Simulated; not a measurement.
SnCl₂ single point

The input, for the program (plane waves, PAW):

```yaml
crystal:
  lattice:
    - [5.996905, 0.0, 0.0]
    - [0.0, 6.177573, 0.0]
    - [0.0, 0.0, 10.190616]
  atoms:
    - { symbol: Cl, position: [0.541, 0.163, 0.996] }
    - { symbol: Cl, position: [0.959, 0.837, 0.496] }
    - { symbol: Cl, position: [0.041, 0.337, 0.004] }
    - { symbol: Cl, position: [0.459, 0.663, 0.504] }
    - { symbol: Sn, position: [0.274, 0.023, 0.13] }
    - { symbol: Sn, position: [0.226, 0.977, 0.63] }
    - { symbol: Sn, position: [0.774, 0.477, 0.87] }
    - { symbol: Sn, position: [0.726, 0.523, 0.37] }
    - { symbol: Cl, position: [0.378, 0.202, 0.385] }
    - { symbol: Cl, position: [0.122, 0.798, 0.885] }
    - { symbol: Cl, position: [0.878, 0.298, 0.615] }
    - { symbol: Cl, position: [0.622, 0.702, 0.115] }
  symmetry: { tolerance: 0.0003 }
kpoints:
  mp_grid: { grid: [6, 6, 4], shift: [0, 0, 0] }
  band_path:
    path:
      - [0.0, 0.0, 0.0]
      - [0.5, 0.0, 0.0]
      - [0.5, 0.5, 0.0]
      - [0.0, 0.5, 0.0]
      - [0.0, 0.0, 0.0]
      - [0.0, 0.0, 0.5]
      - [0.5, 0.0, 0.5]
      - [0.5, 0.5, 0.5]
      - [0.0, 0.5, 0.5]
      - [0.0, 0.0, 0.5]
      - [0.5, 0.0, 0.0]
    npoints: 6
magnetization:
  spin_polarized: false
scf:
  occupations: { method: fermi_dirac, width: 0.0404 }
  lower_state_search: "off"
  max_iter: 200
hamiltonian:
  pseudopotentials: { kind: paw }
  xc: r2scan
total_charge: -1
basis:
  ecutwfc: 500
  fft_grid_basis: typed
output:
  forces: true
  stress: true
  eigenvalues: true
  bader: true
  populations: true
  elf: true
  write_potential: true
  volumetric_format: npy
  dos:
    e_range: [-12, 8]
    de: 0.05
    projected: { site_lists: { Cl: [Cl], Sn: [Sn] } }
checkpoint:
  read: saved_state
```

The saved state is an earlier solution for the same cell, perhaps on another mesh. 

Excerpt of what it printed:

```
Pseudopotentials: kind: paw
Pseudopotential: Cl, paw, valence charge 7, recommended cutoff 500 eV (meta_gga), Cl.paw
Pseudopotential: Sn, paw, valence charge 14, recommended cutoff 500 eV (meta_gga), Sn.paw
Functional definition: r2SCAN
  exchange = r2scan_x(k0 = k0, k1 = k1, a1 = a1)
  correlation = r2scan_c
Crystal: 12 atoms, lattice volume = 377.525 Å³
Basis set: ecut = 500 eV, 9583 PW (Γ), exchange–correlation on 180×192×300 points (64 copies of the dense FFT grid, shifted against one another)
Bands: 69, of which v1, the nominal top of the filled ones, is band 57 counted from 1 (56 counted from 0)
Symmetry: 4 space group operations
Space group: P212121 (ITA 19), of the structure as read, at distance tolerance 2.2e-3 Å
k-points: 48 of 144 (time reversal used)
Initial density: read from a saved state, or passed on in memory by an earlier SCF of this step, an earlier step, the calling program or the single point that the run made first
Functional: x = r2scan, c = r2scan; τ floored in thin density (d = 2e-4 eV/Å³)
SCF iter   1: F=-32827.6302 eV  Δρ=5.09e-4  dr2=1.03e-3  dr2_τ=9.64e-5
SCF iter   2: F=-32827.6304 eV  Δρ=2.40e-4  dr2=2.88e-4  dr2_τ=1.38e-5
SCF iter   3: F=-32827.6305 eV  Δρ=8.64e-5  dr2=4.29e-5  dr2_τ=1.85e-6
SCF iter   4: F=-32827.6303 eV  Δρ=3.07e-5  dr2=5.63e-6  dr2_τ=1.25e-7
SCF iter   5: F=-32827.6303 eV  Δρ=1.23e-5  dr2=8.87e-7  dr2_τ=3.57e-8
SCF iter   6: F=-32827.6303 eV  Δρ=2.87e-6  dr2=5.83e-8  dr2_τ=1.25e-9
Free energy (F): -32827.6303 eV
Harris-Foulkes:  -32827.6303 eV  (|F-HF|=1.36e-8)
Internal energy: -32827.5986 eV  (E = F + TS)
E sigma→0 (E₀):  -32827.6145 eV
Entropy (-TS):   -0.0317 eV (-2.638 meV/atom)
Fermi energy:    5.9883 eV
--- Per-component energies (eV) ---
  E_band       = -943.5422
  E_kinetic    = 2045.8962
  E_local      = -7800.9052  (includes V_loc(G=0)·N_el)
  E_nonlocal   = 95.9415
  E_hartree    = 3767.4509
  E_xc         = -2345.6257
  E_vxc        = -1512.7608  (∫ρ·V_xc dr)
  E_paw        = -21952.6875  (= ΣΔE_a)
  E_vpaw       = -1390.3292  (= ΣTr[D̂ρ^β])
  E_aug_tail   = 0.0003  (compensation charges beyond the density's cutoff)
  E_vtau       = 83.7289  (kinetic-family band-sum trace: ∫τ·v_τ [+ j·A + Jᵃ·Aᵃ] dr)
  E_ewald      = -6639.5191
  E_core_change = 1.8500  (= ΣΔE_core)
  E_smearing   = -0.0317  (= −TS)
  E_deformation_potential = -9.3317  (in the stress; not in F)
--- Forces (eV/Å), atoms counted from 1 ---
  atom   1  Cl     1.5745     0.8055    -1.4825
  atom   2  Cl    -1.5745    -0.8055    -1.4825
  atom   3  Cl     1.5745    -0.8055     1.4825
  atom   4  Cl    -1.5745     0.8055     1.4825
  atom   5  Sn    -1.7268    -1.6624     1.5716
  atom   6  Sn     1.7268     1.6624     1.5716
  atom   7  Sn    -1.7268     1.6624    -1.5716
  atom   8  Sn     1.7268    -1.6624    -1.5716
  atom   9  Cl     0.1629    -0.1723    -0.4210
  atom  10  Cl    -0.1629     0.1723    -0.4210
  atom  11  Cl     0.1629     0.1723     0.4210
  atom  12  Cl    -0.1629    -0.1723     0.4210
--- Stress (GPa, compression-positive) ---
        6.7294       0.0000       0.0000
        0.0000       5.0187       0.0000
        0.0000       0.0000       3.8378
  P = ⅓ Tr σ = 5.1953 GPa (51.953 kbar)
--- Löwdin populations: 12 sites ---
  site symbol       q [e]
     0     Cl      7.2881
     1     Cl      7.2881
     2     Cl      7.2881
     3     Cl      7.2881
     4     Sn     13.4197
     5     Sn     13.4197
     6     Sn     13.4197
     7     Sn     13.4197
     8     Cl      7.4260
     9     Cl      7.4260
    10     Cl      7.4260
    11     Cl      7.4260
  spilling = 0.0041 (of n_electrons = 113.0000)
--- Bader charges: 12 sites ---
  site symbol  charge [e]  shift [e]
     0     Cl     -0.6688     0.0021
     1     Cl     -0.6688     0.0021
     2     Cl     -0.6688     0.0021
     3     Cl     -0.6688     0.0021
     4     Sn      1.1525     0.0021
     5     Sn      1.1525     0.0021
     6     Sn      1.1525     0.0021
     7     Sn      1.1525     0.0021
     8     Cl     -0.7337     0.0000
     9     Cl     -0.7337     0.0000
    10     Cl     -0.7337     0.0000
    11     Cl     -0.7337     0.0000
```

Origin: a known structure type with other elements, at an estimated volume, so it need not be a known compound. Caveats: many states at the Fermi level without spin polarisation, so a magnetic state may lie lower; atoms or cell far from equilibrium; charged cell with a uniform background.

Cost: the run behind this (12 atoms in its input) needed 6.5 min on one thread (processor not recorded). The program was a development build.
